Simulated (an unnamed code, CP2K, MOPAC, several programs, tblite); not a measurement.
Energy against volume for an ordered 8-atom cell of Al4SbP3 on the zincblende lattice (P-4m2), at fixed shape and fractional coordinates, computed by several methods (PBE and r2SCAN, where shown, with plane waves in the unnamed code); the cell shown is that of r2SCAN. With free coordinates or axes held, a curve is too stiff, and on another method's shape its minimum isn't the method's own volume. It is tetragonal, P-4m2 (No. 115); conventional cell a = 3.997 Å, c = 11.283 Å, 22.53 Å³ an atom. P has 4 Al at 2.40 Å; Al has 4 P at 2.40 Å; Al has 2 P at 2.40 Å and 2 Sb at 2.60 Å; Sb has 4 Al at 2.60 Å. The cell comes from a prototype generator: it can be a known phase or a hypothetical one. Spin polarisation is off. Energies count from each curve's lowest point; fits are third-order Birch-Murnaghan.

```
CELL_PARAMETERS angstrom
3.99700 0.00000 0.00000
0.00000 3.99700 0.00000
0.00000 0.00000 11.28279
ATOMIC_POSITIONS crystal
P 0.00000 0.00000 0.23502
Al 0.00000 0.50000 0.11737
P 0.50000 0.50000 0.00000
Al 0.50000 0.00000 0.88263
P 0.00000 0.00000 0.76498
Al 0.00000 0.50000 0.64704
Sb 0.50000 0.50000 0.50000
Al 0.50000 0.00000 0.35296
```

PM7 (MOPAC), on the shape of the cell shown, as a cluster of 72 atoms at the zone centre:

| V (Å³/atom) | E (meV/atom) |
| --- | --- |
| 19.828 | 417.06 |
| 21.180 | 175.91 |
| 22.532 | 62.95 |
| 23.884 | 0.00 |
| 25.236 | 1.92 |

The points scatter about a smooth fit, so no fit is quoted.

**Question.** PBE/DZVP (CP2K), on the shape of the cell shown, gives
```
V (Å³/atom)  E (meV/atom)
     19.828        123.59
     21.180         34.67
     22.532          0.00
     23.884          5.33
     25.236         40.08
```
What equilibrium volume and bulk modulus follow?

**Answer.** V₀ = 22.99 Å³ an atom and B₀ = 72 GPa.

**Question.** r2SCAN, on the shape of its own relaxed cell, gives
```tsv
V (Å³/atom)	E (meV/atom)
21.180	22.41
21.856	5.29
22.532	0.00
23.208	4.83
23.884	18.33
```
What equilibrium volume and bulk modulus follow?

**Answer.** V₀ = 22.53 Å³ an atom and B₀ = 80 GPa.

PBE, on the shape of its own relaxed cell:
```tsv
V (Å³/atom)	E (meV/atom)
21.549	20.81
22.236	4.93
22.924	0.00
23.612	4.41
24.299	16.80
```
V₀ = 22.93 Å³ an atom and B₀ = 72 GPa.

GFN1-xTB (tblite), on the shape of the cell shown, as a cluster of 72 atoms at the zone centre:
```tsv
V (Å³/atom)	E (meV/atom)
19.828	90.57
21.180	26.25
22.532	0.00
23.884	9.10
25.236	44.75
```
This method gives a far smaller gap than DFT in a full basis, or none.
The points scatter about a smooth fit, so no fit is quoted.

Spin-orbit coupling is left out, which matters wherever the heavy atoms make up the band edges.

Wall time of the runs, where recorded: PBE single point in the unnamed code (5 runs, 8 atoms), 4.6 to 5.2 s each on 2 threads; r2SCAN single point in the unnamed code (5 runs, 8 atoms), 8.7 to 9.4 s each on 2 threads. They ran on Arm Neoverse V2. The hosts were shared with other jobs. The unnamed code was a development build.
